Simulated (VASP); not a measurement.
# CdO (I4/mmm) in VASP: notebook

Aim: see how the results for CdO move with the level of theory and the settings. Levels: PBE, PBE0, LDA. Tasks: band structure.

Program: VASP 6.6.1. These are calculated values, not measurements. Logs are shortened: lines on timing, memory, paths and dates and some standing lists are left out, and cuts for length are marked.

### Step 1. The structure

Symmetry: I4/mmm, No. 139, tetragonal system. The conventional cell has a = 3.399 Å, b = 3.399 Å, c = 4.755 Å, α = 90.00°, β = 90.00°, γ = 90.00°. Cd (site symmetry 4/mmm) has 6 O at 2.38 to 2.40 Å as nearest neighbours. O (site symmetry 4/mmm) has 6 Cd at 2.38 to 2.40 Å as nearest neighbours.

The cell was built by a generator and isn't the measured one.

### Step 2. Band structure, PBE

POSCAR

```
CdO                                     
1.0
    3.3991410689      0.0000000000      0.0000000000
    0.0000000000      3.3991410689      0.0000000000
    0.0000000000      0.0000000000      4.7547682016
  Cd              O             
     2     2
Direct
     0.0000000000000000    0.0000000000000000    0.0000000000000000
     0.5000000000000000    0.5000000000000000    0.5000000000000000
     0.5000000000000000    0.5000000000000000    0.0000000000000000
     0.0000000000000000    0.0000000000000000    0.5000000000000000
```

INCAR.step1

```
ALGO     = Fast           # electronic algorithm
EDIFF    = 1E-6           # SCF threshold, eV
ENCUT    = 520            # plane-wave cutoff, eV
GGA      = PE             # functional
ISIF     = 2              # what is computed and relaxed
ISMEAR   = 0              # smearing method
KPAR     = 4            
LASPH    = True           # aspherical terms in the spheres
LCHARG   = True           # write CHGCAR
LREAL    = False          # projectors in reciprocal space
LWAVE    = False          # write WAVECAR
NBANDS   = 26             # bands
NELM     = 80             # most SCF steps
PREC     = Accurate       # precision mode
SIGMA    = 0.02           # smearing width, eV
```

KPOINTS.step1

```
k-points
0
Gamma
  7 7 5
```

INCAR.step2

```
ALGO     = Fast           # electronic algorithm
EDIFF    = 1E-6           # SCF threshold, eV
ENCUT    = 520            # plane-wave cutoff, eV
GGA      = PE             # functional
ICHARG   = 11             # starting density
ISIF     = 2              # what is computed and relaxed
ISMEAR   = 0              # smearing method
KPAR     = 4            
LASPH    = True           # aspherical terms in the spheres
LCHARG   = False          # write CHGCAR
LREAL    = False          # projectors in reciprocal space
LWAVE    = False          # write WAVECAR
NBANDS   = 26             # bands
NELM     = 80             # most SCF steps
PREC     = Accurate       # precision mode
SIGMA    = 0.05           # smearing width, eV
```

KPOINTS.step2

```
path GXMGZRAZ,XR,MA
10
line-mode
reciprocal
 0.0000000000  0.0000000000  0.0000000000  G
 0.0000000000  0.5000000000  0.0000000000  X

 0.0000000000  0.5000000000  0.0000000000  X
 0.5000000000  0.5000000000  0.0000000000  M

 0.5000000000  0.5000000000  0.0000000000  M
 0.0000000000  0.0000000000  0.0000000000  G

 0.0000000000  0.0000000000  0.0000000000  G
 0.0000000000  0.0000000000  0.5000000000  Z

 0.0000000000  0.0000000000  0.5000000000  Z
 0.0000000000  0.5000000000  0.5000000000  R

 0.0000000000  0.5000000000  0.5000000000  R
 0.5000000000  0.5000000000  0.5000000000  A

 0.5000000000  0.5000000000  0.5000000000  A
 0.0000000000  0.0000000000  0.5000000000  Z

 0.0000000000  0.5000000000  0.0000000000  X
 0.0000000000  0.5000000000  0.5000000000  R

 0.5000000000  0.5000000000  0.0000000000  M
 0.5000000000  0.5000000000  0.5000000000  A
```

Potentials or basis: VASP PAW PBE potentials, release 64 (Cd, O).

On the command line:

```
$ cat potpaw_PBE.64/Cd/POTCAR potpaw_PBE.64/O/POTCAR > POTCAR
$ cp INCAR.step1 INCAR
$ cp KPOINTS.step1 KPOINTS
$ mpirun -np 4 vasp_std > vasp.out
$ cp INCAR.step2 INCAR
$ cp KPOINTS.step2 KPOINTS
$ mpirun -np 4 vasp_std > vasp.out
```

OUTCAR:

```text
EDIFF = 1E-6
   ENCUT = 520
   GGA = PE
   ICHARG = 11
   ISIF = 2
   ISMEAR = 0
   LASPH = True
   LREAL = False
   NELM = 80
   PREC = Accurate

 ion  position               nearest neighbor table
   1  0.000  0.000  0.000-   4 2.38   4 2.38   3 2.40   3 2.40   3 2.40   3 2.40   2 3.38   2 3.38
                             2 3.38   2 3.38   2 3.38   2 3.38   2 3.38   2 3.38
   2  0.500  0.500  0.500-   3 2.38   3 2.38   4 2.40   4 2.40   4 2.40   4 2.40   1 3.38   1 3.38
                             1 3.38   1 3.38   1 3.38   1 3.38   1 3.38   1 3.38
   3  0.500  0.500  0.000-   2 2.38   2 2.38   1 2.40   1 2.40   1 2.40   1 2.40
   4  0.000  0.000  0.500-   1 2.38   1 2.38   2 2.40   2 2.40   2 2.40   2 2.40

  LATTYP: Found a simple tetragonal cell.
 ALAT       =     3.3991410689
 C/A-ratio  =     1.3988146138

  Lattice vectors:

 A1 = (   3.3991410689,   0.0000000000,   0.0000000000)
 A2 = (   0.0000000000,   3.3991410689,   0.0000000000)
 A3 = (   0.0000000000,   0.0000000000,   4.7547682016)

Analysis of symmetry for initial positions (statically):
=====================================================================
 Subroutine PRICEL returns following result:

  LATTYP: Found a body centered tetragonal cell.
 ALAT       =     3.3991410689
 C/A-ratio  =     1.3988146138

  Lattice vectors:

 A1 = (  -1.6995705345,  -1.6995705345,  -2.3773841008)
 A2 = (   1.6995705345,   1.6995705345,  -2.3773841008)
 A3 = (   1.6995705345,  -1.6995705344,   2.3773841008)

   2 primitive cells build up your supercell.

 Routine SETGRP: Setting up the symmetry group for a
 simple tetragonal supercell.

 Subroutine GETGRP returns: Found 16 space group operations
 (whereof 16 operations were pure point group operations)
 out of a pool of 16 trial point group operations.

The static configuration has the point symmetry D_4h.

Analysis of symmetry for dynamics (positions and initial velocities):
=====================================================================
 Subroutine PRICEL returns following result:

  LATTYP: Found a body centered tetragonal cell.
 ALAT       =     3.3991410689
 C/A-ratio  =     1.3988146138

  Lattice vectors:

 A1 = (  -1.6995705345,  -1.6995705345,  -2.3773841008)
 A2 = (   1.6995705345,   1.6995705345,  -2.3773841008)
 A3 = (   1.6995705345,  -1.6995705344,   2.3773841008)

[... 88 lines left out ...]
   dimension x,y,z NGXF=    56 NGYF=   56 NGZF=   72
   ions per type =               2   2
   NGX,Y,Z   is equivalent  to a cutoff of  13.69, 13.69, 12.59 a.u.
   NGXF,Y,Z  is equivalent  to a cutoff of  27.39, 27.39, 25.17 a.u.
 SYSTEM =  unknown system
   PREC   = accura    normal or accurate (medium, high low for compatibility)
   ISTART =      0    job   : 0-new  1-cont  2-samecut
   ICHARG =     11    charge: 1-file 2-atom 10-const
   ISPIN  =      1    spin polarized calculation?
   LNONCOLLINEAR =      F non collinear calculations
   LSORBIT =      F    spin-orbit coupling
   LASPH  =      T    aspherical Exc in radial PAW
   ENCUT  =  520.0 eV  38.22 Ry    6.18 a.u.   6.32  6.32  8.84*2*pi/ulx,y,z
   NELM   =     80;   NELMIN=  2; NELMDL=  0     # of ELM steps
   EDIFF  = 0.1E-05   stopping-criterion for ELM
   LREAL  =      F    real-space projection
[... 7 lines left out ...]
   TEBEG  =    0.0;   TEEND  =   0.0 temperature during run
   PSTRESS=    0.0 pullay stress
   NELECT =      36.0000    total number of electrons
   NUPDOWN=      -1.0000    fix difference up-down
   EMIN   =  10.00;   EMAX   =-10.00  energy-range for DOS
   EFERMI =   0.00;   METHOD = LEGACY
   ISMEAR =     0;   SIGMA  =   0.05  broadening in eV -4-tet -1-fermi 0-gaus
   EFERMI_NEDOS =   21; number of points for ismear=-14 and -15
   IALGO  =     68    algorithm
   IMIX   =      4    mixing-type and parameters
     AMIX     =   0.40;   BMIX     =  1.00
     AMIX_MAG =   1.60;   BMIX_MAG =  1.00
  volume/ion in A,a.u.               =      13.73        92.68
  Fermi-wavevector in a.u.,A,eV,Ry     =   1.421957  2.687109 27.510454  2.021961
  Thomas-Fermi vector in A             =   2.542712
   LORBIT       =      0    0 simple, 1 ext, 2 COOP (PROOUT), +10 PAW based schemes
   GGA     = PE    functional components
   LHFCALC =     F    Hartree Fock is set to
   AEXX    =    0.0000 exact exchange contribution
   IVDW    =     0    specifies the selected vdW correction
   LEPSILON=     F    determine dielectric tensor
   LRPA    =     F    only Hartree local field effects (RPA)
 non-spin polarized calculation
 RMM-DIIS sequential band-by-band and
 Gauss-broadening in eV      SIGMA  =   0.05
  energy-cutoff  :      520.00
  volume of cell :       54.94
 maximum number of plane-waves:      1500
 NGX is ok and might be reduce to    28

 number of electron      35.9999989 magnetization

 Free energy of the ion-electron system (eV)
  ---------------------------------------------------
  ext. energy  EPLUGINS =         0.00000000
  ---------------------------------------------------
  free energy    TOTEN  =       -15.46341205 eV

  energy without entropy =      -15.45907724  energy(sigma->0) =      -15.46124465

 E-fermi :   1.5356     XC(G=0): -11.3789

 val. band max:        1.5096309217   @ k =   0.0556   0.5000   0.5000
 cond. band min:       1.5379597308   @ k =   0.0000   0.5000   0.5000
 fundamental gap:      0.0283288091
 Fermi energy:         1.5355950397

 k-point     1 :       0.0000    0.0000    0.0000
  band No.  band energies     occupation
      1     -15.4500      2.00000
      2     -14.8741      2.00000
      3      -5.4858      2.00000
      4      -5.1008      2.00000
      5      -5.1008      2.00000
      6      -5.0809      2.00000
[... 685 lines left out ...]
     25      13.0168      0.00000
     26      14.4689      0.00000

 [... further k-points ...]
[... 5 lines left out ...]
  --------------------------------------------------------------------------------------
  -------------------------------------------------------------------------------------
  Total       -2.8059183     -2.8059183     -2.4059908      0.0000000      0.0000000      0.0000000
  in kB      -81.8310027    -81.8310027    -70.1676307      0.0000000      0.0000000      0.0000000
  external PRESSURE =     -77.9432120 kB  Pullay stress =       0.0000000 kB

 VOLUME and BASIS-vectors are now :
 -----------------------------------------------------------------------------
  energy-cutoff  :      520.00
  volume of cell :       54.94
      direct lattice vectors                 reciprocal lattice vectors
     3.399141069  0.000000000  0.000000000     0.294191968  0.000000000  0.000000000
     0.000000000  3.399141069  0.000000000     0.000000000  0.294191968  0.000000000
     0.000000000  0.000000000  4.754768202     0.000000000  0.000000000  0.210315195

 POSITION                                       TOTAL-FORCE (eV/Angst)
 -----------------------------------------------------------------------------------
      0.00000      0.00000      0.00000        -0.000000     -0.000000     -0.000000
      1.69957      1.69957      2.37738        -0.000000     -0.000000      0.000000
      1.69957      1.69957      0.00000         0.000000      0.000000     -0.000000
      0.00000      0.00000      2.37738        -0.000000     -0.000000     -0.000000
 -----------------------------------------------------------------------------------
    total drift:                               -0.000000      0.000000      0.000000

  FREE ENERGIE OF THE ION-ELECTRON SYSTEM (eV)
  ---------------------------------------------------
  free  energy   TOTEN  =       -15.4634120510 eV

  energy  without entropy=      -15.4590772395  energy(sigma->0) =      -15.46124465
```

It took 21 s on 4 MPI ranks of Intel Xeon 6975P-C (Granite Rapids), shared host; peak memory 0.22 GiB.

Results:

```yaml
Band_gap_along_the_path: none (metal or under the smearing width)
```

Levels at the corners of the path, in eV from the Fermi level:
```csv
point,band 14,band 15,band 16,band 17,band 18,band 19,band 20,band 21,band 22,band 23
Γ,-2.00,-2.00,-1.11,-1.06,-1.06,-0.48,3.71,8.44,10.98,12.84
X,-3.12,-1.90,-1.90,-0.09,-0.09,4.99,4.99,8.22,8.22,9.41
X,-3.12,-1.90,-1.90,-0.09,-0.09,4.99,4.99,8.22,8.22,9.41
M,-3.88,-2.02,-2.02,-1.94,-1.94,3.69,3.69,8.32,8.32,11.11
M,-3.88,-2.02,-2.02,-1.94,-1.94,3.69,3.69,8.32,8.32,11.11
Γ,-2.00,-2.00,-1.11,-1.06,-1.06,-0.48,3.71,8.44,10.98,12.84
Γ,-2.00,-2.00,-1.11,-1.06,-1.06,-0.48,3.71,8.44,10.98,12.84
Z,-2.73,-1.37,-1.37,-1.37,-1.37,3.48,3.48,10.54,10.54,12.03
Z,-2.73,-1.37,-1.37,-1.37,-1.37,3.48,3.48,10.54,10.54,12.03
R,-3.62,0.02,0.02,0.07,0.07,4.46,4.46,6.96,6.96,11.61
R,-3.62,0.02,0.02,0.07,0.07,4.46,4.46,6.96,6.96,11.61
A,-2.64,-2.64,-2.64,-1.72,-1.72,5.76,5.76,8.73,8.73,8.73
A,-2.64,-2.64,-2.64,-1.72,-1.72,5.76,5.76,8.73,8.73,8.73
Z,-2.73,-1.37,-1.37,-1.37,-1.37,3.48,3.48,10.54,10.54,12.03
X,-3.12,-1.90,-1.90,-0.09,-0.09,4.99,4.99,8.22,8.22,9.41
R,-3.62,0.02,0.02,0.07,0.07,4.46,4.46,6.96,6.96,11.61
M,-3.88,-2.02,-2.02,-1.94,-1.94,3.69,3.69,8.32,8.32,11.11
A,-2.64,-2.64,-2.64,-1.72,-1.72,5.76,5.76,8.73,8.73,8.73
```

Caveat: the log is that of the step along the path at fixed density, whose energy, stress, charges and moments have no meaning.

### Step 3. Band structure, PBE, non-collinear spin, zero start, spin-orbit coupling

POSCAR is that of step 2.

INCAR.step1, as its differences from that of step 2:

```diff
@@ -4,2 +4,3 @@
 GGA      = PE             # functional
+GGA_COMPAT= False        
 ISIF     = 2              # what is computed and relaxed
@@ -9,5 +10,8 @@
 LCHARG   = True           # write CHGCAR
+LORBIT   = 11             # projections on sites
 LREAL    = False          # projectors in reciprocal space
+LSORBIT  = True           # spin-orbit coupling
 LWAVE    = False          # write WAVECAR
-NBANDS   = 26             # bands
+MAGMOM   = 0 0 0 0 0 0 0 0 0 0 0 0 # initial moments
+NBANDS   = 50             # bands
 NELM     = 80             # most SCF steps
```

KPOINTS.step1 is that of step 2.

INCAR.step2, as its differences from that of step 2:

```diff
@@ -4,2 +4,3 @@
 GGA      = PE             # functional
+GGA_COMPAT= False        
 ICHARG   = 11             # starting density
@@ -10,5 +11,8 @@
 LCHARG   = False          # write CHGCAR
+LORBIT   = 11             # projections on sites
 LREAL    = False          # projectors in reciprocal space
+LSORBIT  = True           # spin-orbit coupling
 LWAVE    = False          # write WAVECAR
-NBANDS   = 26             # bands
+MAGMOM   = 0 0 0 0 0 0 0 0 0 0 0 0 # initial moments
+NBANDS   = 50             # bands
 NELM     = 80             # most SCF steps
```

KPOINTS.step2 is that of step 2.

Potentials or basis: VASP PAW PBE potentials, release 64 (Cd, O).

On the command line:

```
$ cat potpaw_PBE.64/Cd/POTCAR potpaw_PBE.64/O/POTCAR > POTCAR
$ cp INCAR.step1 INCAR
$ cp KPOINTS.step1 KPOINTS
$ mpirun -np 4 vasp_ncl > vasp.out
$ cp INCAR.step2 INCAR
$ cp KPOINTS.step2 KPOINTS
$ mpirun -np 4 vasp_ncl > vasp.out
```

OUTCAR:

```text
EDIFF = 1E-6
   ENCUT = 520
   GGA = PE
   ICHARG = 11
   ISIF = 2
   ISMEAR = 0
   LASPH = True
   LORBIT = 11
   LREAL = False
   LSORBIT = True
   NELM = 80
   PREC = Accurate

 ion  position               nearest neighbor table
   1  0.000  0.000  0.000-   4 2.38   4 2.38   3 2.40   3 2.40   3 2.40   3 2.40   2 3.38   2 3.38
                             2 3.38   2 3.38   2 3.38   2 3.38   2 3.38   2 3.38
   2  0.500  0.500  0.500-   3 2.38   3 2.38   4 2.40   4 2.40   4 2.40   4 2.40   1 3.38   1 3.38
                             1 3.38   1 3.38   1 3.38   1 3.38   1 3.38   1 3.38
   3  0.500  0.500  0.000-   2 2.38   2 2.38   1 2.40   1 2.40   1 2.40   1 2.40
   4  0.000  0.000  0.500-   1 2.38   1 2.38   2 2.40   2 2.40   2 2.40   2 2.40

  LATTYP: Found a simple tetragonal cell.
 ALAT       =     3.3991410689
 C/A-ratio  =     1.3988146138

  Lattice vectors:

 A1 = (   3.3991410689,   0.0000000000,   0.0000000000)
 A2 = (   0.0000000000,   3.3991410689,   0.0000000000)
 A3 = (   0.0000000000,   0.0000000000,   4.7547682016)

Analysis of symmetry for initial positions (statically):
=====================================================================
 Subroutine PRICEL returns following result:

  LATTYP: Found a body centered tetragonal cell.
 ALAT       =     3.3991410689
 C/A-ratio  =     1.3988146138
[... 12 lines left out ...]
 Subroutine GETGRP returns: Found 16 space group operations
 (whereof 16 operations were pure point group operations)
 out of a pool of 16 trial point group operations.

The static configuration has the point symmetry D_4h.

Analysis of symmetry for dynamics (positions and initial velocities):
=====================================================================
 Subroutine PRICEL returns following result:

  LATTYP: Found a body centered tetragonal cell.
 ALAT       =     3.3991410689
[... 1440 lines left out ...]
      0.00000      0.00000      0.00000        -0.000000      0.000000      0.000000
      1.69957      1.69957      2.37738         0.000000      0.000000      0.000000
      1.69957      1.69957      0.00000        -0.000000     -0.000000     -0.000000
      0.00000      0.00000      2.37738        -0.000000      0.000000     -0.000000
 -----------------------------------------------------------------------------------
    total drift:                                0.000000      0.000000      0.000000

  FREE ENERGIE OF THE ION-ELECTRON SYSTEM (eV)
  ---------------------------------------------------
  free  energy   TOTEN  =       -15.5143265001 eV

  energy  without entropy=      -15.5101333349  energy(sigma->0) =      -15.51222992

 Spin-Orbit-Coupling matrix elements

 Ion:    1  E_soc:     -0.0508838
 l=   1
     0.0000000    -0.0016694    -0.0016773
    -0.0016694     0.0000000    -0.0016694
    -0.0016773    -0.0016694     0.0000000
 l=   2
     0.0000000    -0.0013336     0.0000000    -0.0013336    -0.0053476
    -0.0013336     0.0000000    -0.0041468    -0.0013642    -0.0013766
     0.0000000    -0.0041468     0.0000000    -0.0041468     0.0000000
    -0.0013336    -0.0013642    -0.0041468     0.0000000    -0.0013766
    -0.0053476    -0.0013766     0.0000000    -0.0013766     0.0000000
 l=   3
     0.0000000     0.0000000     0.0000000     0.0000000     0.0000000     0.0000000     0.0000000
     0.0000000     0.0000000     0.0000000     0.0000000     0.0000000     0.0000000     0.0000000
     0.0000000     0.0000000     0.0000000     0.0000000     0.0000000     0.0000000     0.0000000
     0.0000000     0.0000000     0.0000000     0.0000000     0.0000000     0.0000000     0.0000000
[... 49 lines left out ...]
 l=   2
     0.0000000     0.0000000     0.0000000     0.0000000     0.0000000
     0.0000000     0.0000000     0.0000000     0.0000000     0.0000000
     0.0000000     0.0000000     0.0000000     0.0000000     0.0000000
     0.0000000     0.0000000     0.0000000     0.0000000     0.0000000
     0.0000000     0.0000000     0.0000000     0.0000000     0.0000000
 l=   3
     0.0000000     0.0000000     0.0000000     0.0000000     0.0000000     0.0000000     0.0000000
     0.0000000     0.0000000     0.0000000     0.0000000     0.0000000     0.0000000     0.0000000
     0.0000000     0.0000000     0.0000000     0.0000000     0.0000000     0.0000000     0.0000000
     0.0000000     0.0000000     0.0000000     0.0000000     0.0000000     0.0000000     0.0000000
     0.0000000     0.0000000     0.0000000     0.0000000     0.0000000     0.0000000     0.0000000
     0.0000000     0.0000000     0.0000000     0.0000000     0.0000000     0.0000000     0.0000000
     0.0000000     0.0000000     0.0000000     0.0000000     0.0000000     0.0000000     0.0000000

 total charge

# of ion       s       p       d       tot
------------------------------------------
    1        0.311   0.254   9.619  10.184
    2        0.311   0.254   9.619  10.184
    3        1.581   3.325   0.000   4.906
    4        1.581   3.325   0.000   4.906
--------------------------------------------------
tot          3.785   7.158  19.237  30.180

 magnetization (x)

# of ion       s       p       d       tot
------------------------------------------
    1        0.000  -0.000   0.000   0.000
    2        0.000  -0.000   0.000   0.000
    3        0.000   0.000   0.000   0.000
    4        0.000   0.000   0.000   0.000
--------------------------------------------------
tot          0.000   0.000   0.000   0.000

 magnetization (y)

# of ion       s       p       d       tot
------------------------------------------
    1       -0.000   0.000   0.000   0.000
    2       -0.000  -0.000   0.000   0.000
    3        0.000   0.000   0.000   0.000
    4        0.000   0.000   0.000   0.000
--------------------------------------------------
tot         -0.000  -0.000   0.000   0.000

 magnetization (z)

# of ion       s       p       d       tot
------------------------------------------
    1        0.000   0.000   0.000   0.000
    2        0.000  -0.000  -0.000  -0.000
    3       -0.000  -0.000   0.000  -0.000
    4       -0.000   0.000   0.000  -0.000
--------------------------------------------------
tot         -0.000  -0.000  -0.000  -0.000
```

Wall time 82 s (4 MPI ranks of Intel Xeon 6975P-C (Granite Rapids), shared host); peak memory 0.48 GiB.

Results:

| Item | Value |
| --- | --- |
| Net moment | 0.00 μB per cell |

Moments on the atoms (μB; x, y, z):
```
Cd  0.00 0.00 0.00
Cd  0.00 0.00 0.00
O   0.00 0.00 0.00
O   0.00 0.00 0.00
```

Caveat: the log is that of the step along the path at fixed density, whose energy, stress, charges and moments have no meaning.

[end of part 1 of 2]
